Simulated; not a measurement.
# Mn started on a Si site in β-Si3N4, 42 atoms, charge 0 (first site at 0.232, 0.406, 0.417 in fractions of the cell)

All numbers come from an electronic-structure code (PAW, plane waves, no spin–orbit coupling) at the single k point (¼, ¼, ¼) without its symmetry partners. The atoms were relaxed with PBEsol in a fixed cell; other functionals are single points on those atoms unless said otherwise. The valence top and gap of the host come from its small cell on a dense mesh, with the band extrema sought between the mesh points, lined up by the mean potential, PBEsol gap 4.19 eV, HSE06 gap 5.76 eV, r²SCAN gap 4.98 eV.

Cell: a = 7.625 Å, b = 7.625 Å, c = 8.731 Å, α = 90.00°, β = 90.00°, γ = 120.00°.

Nearest atoms after relaxation, from the placed atom (for vacancies from the middle of the vacant sites): N at 1.77 Å, N at 1.81 Å, N at 1.81 Å, N at 1.81 Å, Si at 2.93 Å, Si at 2.93 Å, Si at 3.00 Å, Si at 3.02 Å.

Chemical potentials μ are those of reference phases of the elements at zero temperature by the same functional (the usual solids, diamond for C, grey Sn, and the molecules H2, N2, O2, F2, Cl2, Br2 and S8).

| functional | E(defect) − E(host) − Σ nμ + q·E_VBM (eV) | monopole (eV) | alignment (eV) | formation energy at E_F = VBM (eV) | moment (μB) | wall time, shared host |
| --- | --- | --- | --- | --- | --- | --- |
| PBEsol | 4.33 | 0.00 | 0.00 | 4.33 | 1.0 | 17 s on NVIDIA H100 (relaxation) |
| HSE06 | 4.04 | 0.00 | 0.00 | 4.04 | 1.0 | 45 s on NVIDIA H100 |
| r²SCAN | 3.86 | 0.00 | 0.00 | 3.86 | 3.0 | 21 s on NVIDIA H100 |

HSE06 one-electron levels near the gap (the ten most localised at most), from the host's valence top:

```tsv
level (eV)	spin	filling	atoms sharing it	element of the atom with most weight
-0.11	up	1.00	9.7	Mn
0.18	down	1.00	3.3	Mn
3.28	up	0.00	3.0	Mn
3.41	up	0.00	2.7	Mn
3.55	down	0.00	2.1	Mn
3.70	up	0.00	2.9	Mn
3.73	down	0.00	2.6	Mn
3.79	down	0.00	2.7	Mn
4.42	down	0.00	2.7	Mn
```

r²SCAN one-electron levels near the gap (the ten most localised at most), from the host's valence top:

```tsv
level (eV)	spin	filling	atoms sharing it	element of the atom with most weight
0.01	up	1.00	7.2	Mn
1.02	up	1.00	4.1	Mn
1.51	up	0.00	3.3	Mn
1.94	up	0.00	3.3	Mn
2.51	down	0.00	1.7	Mn
2.74	down	0.00	2.2	Mn
2.82	down	0.00	2.2	Mn
3.14	down	0.00	2.6	Mn
3.56	down	0.00	2.6	Mn
```

All elements are taken at their own reference at once; growth conditions shift these energies, within the limits that competing phases set.

One k point and a cell of this size can leave errors of several tenths of an eV in such numbers.
